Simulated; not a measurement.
input.yaml

```yaml
crystal:
  lattice:
    - [0.0, 2.8787377384, 2.8787377384]
    - [2.8787377384, 0.0, 2.8787377384]
    - [2.8787377384, 2.8787377384, 0.0]
  atoms:
    - { symbol: Ga, position: [0.125, 0.125, 0.125] }
    - { symbol: Ga, position: [0.875, 0.875, 0.875] }
hamiltonian:
  xc: pbesol
  pseudopotentials:
    kind: paw
    paw:
      Ga: "pseudopotentials/Ga.paw"
basis:
  ecutwfc: 420
  fft_grid_basis: typed
kpoints:
  mp_grid: { grid: [11, 11, 11], shift: [0, 0, 0] }
magnetization:
  spin_polarized: false
scf:
  occupations: { method: fermi_dirac, width: 0.1 }
  lower_state_search: "off"
output:
  stress: true
```

Output

```
Warning: the record states the generating functional pbe (its physics header spells it `PBE`), which answers neither for hamiltonian.xc's functional nor for the pbesol family's — results may be inconsistent (PPs are generated against a specific XC)
Engine: dft, aarch64-unknown-linux-gnu
Pseudopotentials: kind: paw
Pseudopotential: Ga, paw, valence charge 13, recommended cutoff 420 eV (normal) 
Functional definition: PBEsol
  exchange = pbesol_x
  correlation = pbesol_c
Crystal: 2 atoms, lattice volume = 47.713 Å³
Basis set: ecut = 420 eV, 941 PW (Γ)
Bands: 17, of which v1, the nominal top of the filled ones, is band 13 counted from 1 (12 counted from 0)
Symmetry: 48 space group operations
Space group: Fd-3m (ITA 227), of the structure as read, at distance tolerance 3.6e-5 Å
k-points: 56 of 1331
Non-local potential: Ga, projectors of the file, l = 0: 2, l = 1: 2, l = 2: 3, l = 3: 1
PAW form: soft (Blöchl's): semilocal exchange-correlation on the pseudo side does not see the compensation charge
PAW frozen core: Ga, regenerated for the run's functional, and the local potential with it (the file was generated under x = pbe(κ = 0.804, μ = 0.2195149727645171), c = pbe(β = 0.06672455060314922))
PAW one-centre angular grid: Ga, 590 points (default); XC on 64 Gauss nodes
Initial density: superposition of atomic densities (neutral atoms: chi_scale 0, normalization atom), corrected by the library's trained network
Initial wavefunctions: pseudopotential atomic-orbital guess
Functional: x = pbesol(κ = 0.804, μ = 0.12345679012345678), c = pbesol(β = 0.046)
SCF iter   1: F=—  HF=-7485.749970 eV  |F-HF|=—  |Δ(HF+E_count)|=         —  Δρ=1.41e-3  dr2=7.76e-4  ethr=1.77e-3  ⟨swp⟩=5.2  Hψ=4458  notcnv=0
SCF iter   2: F=—  HF=-7485.749806 eV  |F-HF|=—  |Δ(HF+E_count)|=   1.64e-4  Δρ=8.78e-4  dr2=2.19e-4  ethr=2.98e-6  ⟨swp⟩=2.0  Hψ=2126  notcnv=0
SCF iter   3: F=—  HF=-7485.749849 eV  |F-HF|=—  |Δ(HF+E_count)|=   4.30e-5  Δρ=5.21e-4  dr2=6.83e-5  ethr=8.41e-7  ⟨swp⟩=2.0  Hψ=1673  notcnv=0
SCF iter   4: F=—  HF=-7485.749776 eV  |F-HF|=—  |Δ(HF+E_count)|=   7.29e-5  Δρ=6.40e-5  dr2=2.41e-6  ethr=2.63e-7  ⟨swp⟩=2.0  Hψ=1669  notcnv=0
SCF iter   5: F=—  HF=-7485.749775 eV  |F-HF|=—  |Δ(HF+E_count)|=   6.24e-7  Δρ=1.86e-5  dr2=2.64e-7  ethr=9.28e-9  ⟨swp⟩=2.0  Hψ=1669  notcnv=0
SCF iter   6: F=-7485.749775 eV  HF=-7485.749775 eV  |F-HF|=1.62e-9  |Δ(HF+E_count)|=   1.95e-8  Δρ=3.31e-6  dr2=8.24e-9  ethr=3.85e-10  ⟨swp⟩=4.1  Hψ=3340  notcnv=0
SCF 1 converged in 6 iterations: F = -7485.749775 eV  dr2 = 8.24e-9
SCF converged after 6 iterations
Free energy (F): -7485.749775 eV
Harris-Foulkes:  -7485.749775 eV  (|F-HF|=1.62e-9)
Internal energy: -7485.710079 eV  (E = F + TS)
E sigma→0 (E₀):  -7485.729927 eV
Entropy (-TS):   -0.039696 eV (-19.848 meV/atom)
Fermi energy:    6.126128 eV
--- Per-component energies (eV) ---
  E_band       = -155.193667
  E_kinetic    = 229.901780
  E_local      = -4209.753604  (includes V_loc(G=0)·N_el)
  E_nonlocal   = 845.548733
  E_hartree    = 1952.140195
  E_xc         = -137.310233
  E_vxc        = -116.165673  (∫ρ·V_xc dr)
  E_paw        = -3891.098653  (= ΣΔE_a)
  E_vpaw       = -809.008079  (= ΣTr[D̂ρ^β])
  E_aug_tail   = -0.000195  (compensation charges beyond the density's cutoff)
  E_ewald      = -2276.864057
  E_core_change = 1.725956  (= ΣΔE_core)
  E_smearing   = -0.039696  (= −TS)
  E_closure    = -0.000000  (closes the sum)
  Σ components = -7485.749775   (vs F -7485.749775, Δ=0.00e0)
--- Stress (GPa, compression-positive) ---
       -0.037284       0.000000      -0.000000
       -0.000000      -0.037284       0.000000
       -0.000000      -0.000000      -0.037284
  P = ⅓ Tr σ = -0.0373 GPa (-0.373 kbar)
```

The PBEsol equation of state behind this (2 atoms in its input) needed 1.2 s of wall time on 2 threads of Arm Neoverse V1. The host was shared, and the program was a development build.
